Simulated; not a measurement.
Zincblende CsH (r2SCAN geometry), in the program:

```cif
data_structure
_symmetry_space_group_name_H-M 'P 1'
_symmetry_Int_Tables_number 1
_cell_length_a 4.9429
_cell_length_b 4.9429
_cell_length_c 4.9429
_cell_angle_alpha 60.000
_cell_angle_beta 60.000
_cell_angle_gamma 60.000
_cell_volume 85.40
loop_
_atom_site_label
_atom_site_type_symbol
_atom_site_fract_x
_atom_site_fract_y
_atom_site_fract_z
_atom_site_occupancy
Cs1 Cs 0.00000 0.00000 0.00000 1
H1 H 0.25000 0.25000 0.25000 1
```

G0W0@PBE with 321 empty bands, a screening cutoff of 140 eV and a 4×4×4 mesh (PAW, contour deformation) gives 4.848 eV over the mesh points, from a PBE gap of 2.871 eV; it sums over 326 bands with 331 plane waves in the screening and a wave cutoff of 420 eV. The G0W0 figures hold for the stated bands, cutoff and mesh and aren't extrapolated. Simulation only: spin-unpolarised, and no claim that this is the phase found in nature.

Task: Estimate the gap with frequency model Godby-Needs pole.

Result: 4.980 eV (+0.132 eV), from a Kohn-Sham gap of 2.871 eV.

Task: Estimate the gap with starting point r2SCAN, with them a wave cutoff of 500 eV.

Result: 5.107 eV (+0.259 eV), from a Kohn-Sham gap of 3.144 eV.

Task: Another run gave a Kohn-Sham gap of 2.559 eV and a G0W0 gap of 4.690 eV, summing over 326 bands with 331 plane waves in the screening and a wave cutoff of 420 eV. What was changed?

Result: Starting point LDA. The Kohn-Sham gap has moved while bands and screening basis stay.

Spin-orbit coupling is left out.

Time and hardware: 4 timed runs behind this (inputs of 2 atoms) needed 96 s to 2.1 min of wall time each, on 2 threads of Arm Neoverse V1. Launch command: `dft run input.yaml --threads 2 --pin off --max-ram 3686MiB --backend cpu --events-out ev --progress --plain --runs-dir out`. The hosts were shared with other jobs. The program was a development build.
